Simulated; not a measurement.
# Two states of NiPdO₂

```
Pd Ni O
1.0
     1.46860    2.41072   -0.02115
    -1.47202    2.41270    0.07000
    -0.18981   -1.54872    5.88505
Pd Ni O
1 1 2
Direct
  0.99160 0.12967 0.02848
  0.48895 0.55959 0.51545
  0.09280 0.10020 0.33048
  0.90288 0.83678 0.64934
```

Method: PBE, with U_eff = 5.11 eV on Ni d (all-electron-ortho-atomic projectors); PAW, plane waves to 420 eV, 7×7×3 (shifted by 0.5, 0, 0.5 steps) mesh, fermi-dirac occupations (width 0.1486 eV), atoms fixed.

State A: no moments (no spin polarisation). State B: Ni2 down (collinear spin).

**Question.** Compare the two self-consistent states.

**Answer.** State B is lower by 108.1 meV an atom at zero smearing; in free energy at this smearing B lies -104.7 meV an atom from A.

```json
{"state": "A", "free energy (meV/atom)": "104.7", "largest moment in a small sphere (μB)": "0.00", "net moment (μB/cell)": "0.00", "gap on mesh (eV)": "metal", "pressure (GPa)": "27.2", "largest force (eV/Å)": "6.32"}
{"state": "B", "free energy (meV/atom)": "0.0", "largest moment in a small sphere (μB)": "1.11", "net moment (μB/cell)": "1.02", "gap on mesh (eV)": "metal", "pressure (GPa)": "32.0", "largest force (eV/Å)": "6.94"}
```

Origin: a cell with some sites substituted, so it need not be a known compound. Caveats: another magnetic order, which this cell may not hold, can open a gap; the k mesh is coarse if the cell is a metal; atoms or cell far from equilibrium.

Cost: of two timed runs behind this (inputs of 4 atoms), the shorter took 56 s of wall time and the longer 70 s, on one thread (processor not recorded). The program was a development build.
